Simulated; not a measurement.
An input:

```yaml
crystal:
  lattice:
    - [-1.8200379224, 1.8200379224, 1.8200379224]
    - [1.8200379224, -1.8200379224, 1.8200379224]
    - [1.8200379224, 1.8200379224, -1.8200379224]
  atoms:
    - { symbol: Hf, position: [0.0, 0.0, 0.0] }
hamiltonian:
  xc: pbe
  pseudopotentials:
    kind: paw
    paw:
      Hf: "pseudopotentials/Hf.paw"
basis:
  ecutwfc: 420
  fft_grid_basis: typed
kpoints:
  mp_grid: { grid: [14, 14, 14], shift: [0, 0, 0] }
magnetization:
  spin_polarized: false
scf:
  occupations: { method: fermi_dirac, width: 0.1 }
  lower_state_search: "off"
output:
  stress: true
  write_density: true
  write_potential: true
  elf: true
  volumetric_format: npy
```

and its output:

```
Engine: dft, x86_64-unknown-linux-gnu
Pseudopotentials: kind: paw
Pseudopotential: Hf, paw, valence charge 26, recommended cutoff 420 eV (normal) 
Functional definition: PBE
  parameter kappa = 0.804
  parameter beta = 0.06672455060314922
  exchange = pbe_x(kappa = kappa, mu = beta*pi^2/3)
  correlation = pbe_c(beta = beta)
Crystal: 1 atoms, lattice volume = 24.116 Å³
Basis set: ecut = 420 eV, 459 PW (Γ)
Bands: 17, of which v1, the nominal top of the filled ones, is band 13 counted from 1 (12 counted from 0)
Symmetry: 48 space group operations
Space group: Im-3m (ITA 229), of the structure as read, at distance tolerance 2.9e-5 Å
k-points: 104 of 2744
Non-local potential: Hf, projectors of the file, l = 0: 3, l = 1: 2, l = 2: 2, l = 3: 3
PAW form: soft (Blöchl's): semilocal exchange-correlation on the pseudo side does not see the compensation charge
PAW one-centre angular grid: Hf, 590 points (default); XC on 64 Gauss nodes
Initial density: superposition of atomic densities (neutral atoms: chi_scale 0, normalization atom), corrected by the library's trained network
Initial wavefunctions: pseudopotential atomic-orbital guess
Functional: x = pbe(κ = 0.804, μ = 0.2195149727645171), c = pbe(β = 0.06672455060314922)
SCF iter   1: F=—  HF=-15721.175800 eV  |F-HF|=—  |Δ(HF+E_count)|=         —  Δρ=2.25e-3  dr2=6.02e-4  ethr=1.77e-3  ⟨swp⟩=4.6  Hψ=7321  notcnv=0
SCF iter   2: F=—  HF=-15721.175763 eV  |F-HF|=—  |Δ(HF+E_count)|=   3.62e-5  Δρ=1.37e-3  dr2=2.55e-4  ethr=2.32e-6  ⟨swp⟩=2.0  Hψ=2959  notcnv=0
SCF iter   3: F=—  HF=-15721.175808 eV  |F-HF|=—  |Δ(HF+E_count)|=   4.50e-5  Δρ=2.29e-4  dr2=9.02e-6  ethr=9.80e-7  ⟨swp⟩=2.4  Hψ=2451  notcnv=0
SCF iter   4: F=—  HF=-15721.175798 eV  |F-HF|=—  |Δ(HF+E_count)|=   1.01e-5  Δρ=1.42e-4  dr2=2.99e-6  ethr=3.47e-8  ⟨swp⟩=2.0  Hψ=3105  notcnv=0
SCF iter   5: F=—  HF=-15721.175798 eV  |F-HF|=—  |Δ(HF+E_count)|=   4.34e-8  Δρ=4.55e-5  dr2=2.61e-7  ethr=1.15e-8  ⟨swp⟩=2.0  Hψ=2452  notcnv=0
SCF iter   6: F=-15721.175798 eV  HF=-15721.175798 eV  |F-HF|=1.01e-8  |Δ(HF+E_count)|=   6.36e-8  Δρ=1.00e-5  dr2=1.85e-8  ethr=3.85e-10  ⟨swp⟩=7.5  Hψ=10745  notcnv=0
SCF 1 converged in 6 iterations: F = -15721.175798 eV  dr2 = 1.85e-8
SCF converged after 6 iterations
Free energy (F): -15721.175798 eV
Harris-Foulkes:  -15721.175798 eV  (|F-HF|=1.01e-8)
Internal energy: -15721.104467 eV  (E = F + TS)
E sigma→0 (E₀):  -15721.140133 eV
Entropy (-TS):   -0.071331 eV (-71.331 meV/atom)
Fermi energy:    17.995064 eV
--- Per-component energies (eV) ---
  E_band       = -8.414796
  E_kinetic    = 421.768824
  E_local      = -5267.872048  (includes V_loc(G=0)·N_el)
  E_nonlocal   = -1244.765631
  E_hartree    = 2461.757421
  E_xc         = -299.016253
  E_vxc        = -264.766805  (∫ρ·V_xc dr)
  E_paw        = -6927.022958  (= ΣΔE_a)
  E_vpaw       = 1423.718383  (= ΣTr[D̂ρ^β])
  E_aug_tail   = -0.000001  (compensation charges beyond the density's cutoff)
  E_ewald      = -4865.953820
  E_smearing   = -0.071331  (= −TS)
  E_closure    = 0.000000  (closes the sum)
  Σ components = -15721.175798   (vs F -15721.175798, Δ=0.00e0)
--- Stress (GPa, compression-positive) ---
       -6.648449       0.000000      -0.000000
        0.000000      -6.648449       0.000000
        0.000000      -0.000000      -6.648449
  P = ⅓ Tr σ = -6.6484 GPa (-66.484 kbar)
--- Band table (eV; the first three rows and the last of 104) ---
  k-point 0: bands = ["-43.7672", "-12.0975", "-12.0975", "-12.0975", "6.2624", "6.2624", "6.2624", "6.3197", "6.3197", "6.3197", "6.3437", "11.2040", "19.4487", "19.4487", "19.4487", "22.0207", "22.0207"]
  k-point 1: bands = ["-43.7648", "-12.1307", "-12.1081", "-12.0976", "6.2634", "6.2645", "6.2646", "6.3177", "6.3190", "6.3190", "6.3409", "11.3768", "19.3300", "19.4026", "19.6189", "21.8364", "22.0211"]
  k-point 2: bands = ["-43.7582", "-12.2228", "-12.1377", "-12.0978", "6.2657", "6.2702", "6.2707", "6.3124", "6.3158", "6.3172", "6.3348", "11.8742", "19.0193", "19.1942", "20.1215", "21.5395", "22.0383"]
  k-point 103: bands = ["-43.6823", "-12.5487", "-12.5487", "-12.5487", "6.2473", "6.2871", "6.2871", "6.2871", "6.3263", "6.3263", "6.3263", "15.7184", "15.7184", "24.2156", "24.2156", "24.2156", "24.6396"]
```

Launched by

```sh
dft run input.yaml --threads 1 --pin off --max-ram 3584MiB --backend cpu --events-out ev --progress --plain --runs-dir out
```

On 1 thread of Intel(R) Xeon(R) Platinum 8259CL CPU @ 2.50GHz (Skylake/Cascade Lake) (shared host) this took about 4.9 s of wall time and 4.5 s of CPU time.
